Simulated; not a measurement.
# Yb: how much relativity matters

What happens to Yb at a fixed cell under these changes: no relativity; spin-orbit coupling on; inner shells corrected to Dirac's equation?

Method: DFT, at the level named in each step.

### 1 The system as given

Symmetry: Fm-3m, No. 225, cubic system. The conventional cell has a = 5.486 Å, b = 5.486 Å, c = 5.486 Å, α = 90.00°, β = 90.00°, γ = 90.00°. Yb (site symmetry m-3m) is surrounded by 12 Yb at 3.88 Å.

Coordinates:

```xyz
1
Lattice="0.0000 2.7431 2.7431 2.7431 0.0000 2.7431 2.7431 2.7431 0.0000" Properties=species:S:1:pos:R:3 pbc="T T T"
Yb    0.0000    0.0000    0.0000
```

The cell comes from a crystallographic database entry that wasn't checked; take it as a given geometry, which may be far from equilibrium.

### 2 No relativity, LAPW

input.yaml

```yaml
crystal:
  lattice:
    - [0.0, 2.7431, 2.7431]
    - [2.7431, 0.0, 2.7431]
    - [2.7431, 2.7431, 0.0]
  atoms:
    - { symbol: Yb, position: [0.0, 0.0, 0.0] }
kpoints:
  mp_grid: { grid: [12, 12, 12] }
  band_path:
    path:
      - [0.0, 0.0, 0.0]
      - [0.5, 0.0, 0.5]
      - [0.625, 0.25, 0.625]
      - [0.375, 0.375, 0.75]
      - [0.0, 0.0, 0.0]
      - [0.5, 0.5, 0.5]
      - [0.5, 0.25, 0.75]
      - [0.5, 0.0, 0.5]
    npoints: 5
scf:
  occupations: { method: fermi_dirac, width: 0.05 }
hamiltonian:
  xc: pbe
  pseudopotentials:
    kind: all_electron
    lapw: { basis_error: 0.00025 }
    relativity: none
output:
  forces: true
  stress: true
  eigenvalues: true
```

On the command line:

```
dft run input.yaml --threads 1 --pin off --max-ram 3072MiB --backend cpu --events-out ev --progress --plain --runs-dir out
```

### 3 Spin-orbit coupling on, LAPW

input.yaml: that of step 2 with these lines changed.

```diff
@@ -24,6 +24,3 @@
   xc: pbe
-  pseudopotentials:
-    kind: all_electron
-    lapw: { basis_error: 0.00025 }
-    relativity: none
+  pseudopotentials: { kind: all_electron, lapw: { basis_error: 0.00025 } }
 output:
@@ -32 +29,4 @@
   eigenvalues: true
+magnetization:
+  noncollinear: true
+  spin_orbit: true
```

### 4 Spin-orbit coupling on, PAW

input.yaml: that of step 3 with these lines changed.

```diff
@@ -24,3 +24,3 @@
   xc: pbe
-  pseudopotentials: { kind: all_electron, lapw: { basis_error: 0.00025 } }
+  pseudopotentials: { kind: paw_fr }
 output:
@@ -29,2 +29,3 @@
   eigenvalues: true
+  efg: { contact_densities: true }
 magnetization:
```

### 5 Inner shells corrected to Dirac's equation, LAPW

input.yaml

```yaml
crystal:
  lattice:
    - [0.0, 2.7431, 2.7431]
    - [2.7431, 0.0, 2.7431]
    - [2.7431, 2.7431, 0.0]
  atoms:
    - { symbol: Yb, position: [0.0, 0.0, 0.0] }
kpoints:
  mp_grid: { grid: [12, 12, 12] }
scf:
  occupations: { method: fermi_dirac, width: 0.05 }
hamiltonian:
  xc: pbe
  pseudopotentials:
    kind: all_electron
    lapw: { basis_error: 0.00025 }
    dirac_shells: { Yb: ["4p", "3d"] }
output:
  forces: true
  stress: true
  eigenvalues: true
```

(Steps that only read results are left out.)

Before running it: what results should come out? Wanted: pressure, no relativity, LAPW; pressure, spin-orbit coupling on, LAPW; pressure, inner shells corrected to Dirac's equation, LAPW.

**Answer**, as computed:

| quantity | value |
| --- | --- |
| pressure, no relativity, LAPW | 2.56 GPa |
| pressure, spin-orbit coupling on, LAPW | -2.68 GPa |
| pressure, inner shells corrected to Dirac's equation, LAPW | -2.13 GPa |

**Reading.** Going from no relativity to the scalar-relativistic run with inner shells corrected to Dirac's equation moves the pressure by -4.69 GPa and the gap from 0.04 to none; the heaviest element has Z = 70. From that run, spin-orbit coupling moves the pressure by -0.55 GPa. With spin-orbit coupling: in pressure, PAW differs from LAPW by less than 0.01 GPa. No U acts on the open f shell, so these are results of the method and may differ from the real material's.

**Sources of the measured values.**

The values below are for the bulk metal and come from reference works; they serve as general checks rather than fine tests. The cubic lattice constant is 5.4848 Å at 297 K [1] and 5.481 Å at room temperature [2], a difference of 0.004 Å. Thermal expansion makes the room-temperature cell larger than a static one by roughly 0.03 Å, far more than that difference. The density is given as 6.972 g/cm³ [3], 6.977 g/cm³ [4] and 6.98 g/cm³ [5], in keeping with these cells.

The enthalpy of atomization at 298 K is 152.009 kJ/mol [7] or 152.1 kJ/mol [10]. The standard entropy at 298 K is 59.831 J/(mol K) [7], 59.9 J/(mol K) [8] or 14.31 cal/(mol K) [6]; in common units the three agree within 0.1 J/(mol K). The first carries the label alpha [7], a name now usually kept for the hexagonal low-temperature form, but the cubic form is the stable one at 298 K, so the value probably belongs to it. The heat capacity at constant pressure is 6.39 cal/(mol K) at 298.15 K [6]. The change from the β phase to the body-centred cubic γ phase, which takes place on heating to roughly 800 °C, absorbs 1.75 kJ/mol [8].

Two sublimation enthalpies need care. The value of 36.479 kcal/mol at 0 K [6] probably belongs to the hexagonal phase, which is stable at low temperature, although it lies within 1 kJ/mol of the atomization enthalpies above. The value of 155.6 kJ/mol [9] is about 3.5 kJ/mol higher than the atomization enthalpies above; the compilations differ here, and the choice between them stays open.

Sources

[1] a printed reference work, on crystal structure data of rare earth metals
[2] a printed reference work, on close-packed crystal structures of the elements
[3] a printed reference work, on nodularising agents and rare earths for cast iron
[4] a printed reference work, on physical and magnetic constants of rare-earth metals
[5] a printed reference work, on magnetic properties of rare earth metals
[6] a printed reference work, on thermochemical properties of inorganic compounds and elements
[7] a printed reference work, on thermochemical data of inorganic substances
[8] a printed reference work, on thermodynamic properties of rare-earth metals
[9] a printed reference work, on thermodynamic data of lanthanide elements and compounds
[10] a printed reference work, on atomization energies and heats of formation in teaching

Timing: 4 timed runs behind this needed 10 s to 3.5 min of wall time each, on one thread of Arm Neoverse V1. The hosts were shared, so the times are rough. The program was a development build.
